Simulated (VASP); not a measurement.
## VASP inputs for Be2C (strained antifluorite)

INCAR

```
LCHARG = .FALSE.
ISIF = 2
NSW = 0
EDIFF = 1E-7
NELM = 120
METAGGA = R2SCAN
PREC = Accurate
LASPH = .TRUE.
LWAVE = .FALSE.
IBRION = -1
ISMEAR = 0
ENCUT = 520
LREAL = .FALSE.
NBANDS = 11
ALGO = Normal
SIGMA = 0.01
```

KPOINTS

```
KPOINTS created by Atomic Simulation Environment
0
Gamma
10 10 10
0 0 0
```

KPOINTS_OPT

```
special points
7
Reciprocal
0.0000000000 0.0000000000 0.0000000000 1
0.5000000000 0.0000000000 0.5000000000 1
0.6250000000 0.2500000000 0.6250000000 1
0.3750000000 0.3750000000 0.7500000000 1
0.5000000000 0.5000000000 0.5000000000 1
0.5000000000 0.2500000000 0.7500000000 1
0.5000000000 0.5000000000 0.0000000000 1
```

POSCAR

```
C  Be
 1.0000000000000000
     0.0000000000000000    2.2036953512999999    2.1598125988999999
     2.2036953512999999    0.0000000000000000    2.1598125988999999
     2.2036953512999999    2.2036953512999999    0.0000000000000000
 C   Be
   1   2
Cartesian
  0.0000000000000000  0.0000000000000000  0.0000000000000000
  1.1018476756499997  1.1018476756499997  1.0799062994499997
  3.3055430269499992  3.3055430269499992  3.2397188983499987
```

VASP ran with the recommended PBE PAW datasets (8 valence electrons in the cell).

Q: Predict the results.

A: gap between bands v and c 1.21 eV; least direct gap 4.23 eV; pressure -6.6 GPa.

Band v is the last that the valence electrons fill when counted band by band, and c is the next. Levels in eV from the top of v:

```tsv
point	v−1	v	c	c+1
Γ	-0.16	0.00	4.23	4.55
X	-4.86	-4.75	1.49	5.96
K	-6.42	-4.26	3.31	8.27
L	-2.08	-1.83	5.24	5.41
W	-6.27	-6.01	5.97	8.27
```

The r2SCAN single point behind this (3 atoms in its input) took 39 s of wall time on one MPI rank of Intel Xeon Platinum 8488C. The command was `mpirun -np 1 vasp_std`. The host was shared with other jobs.
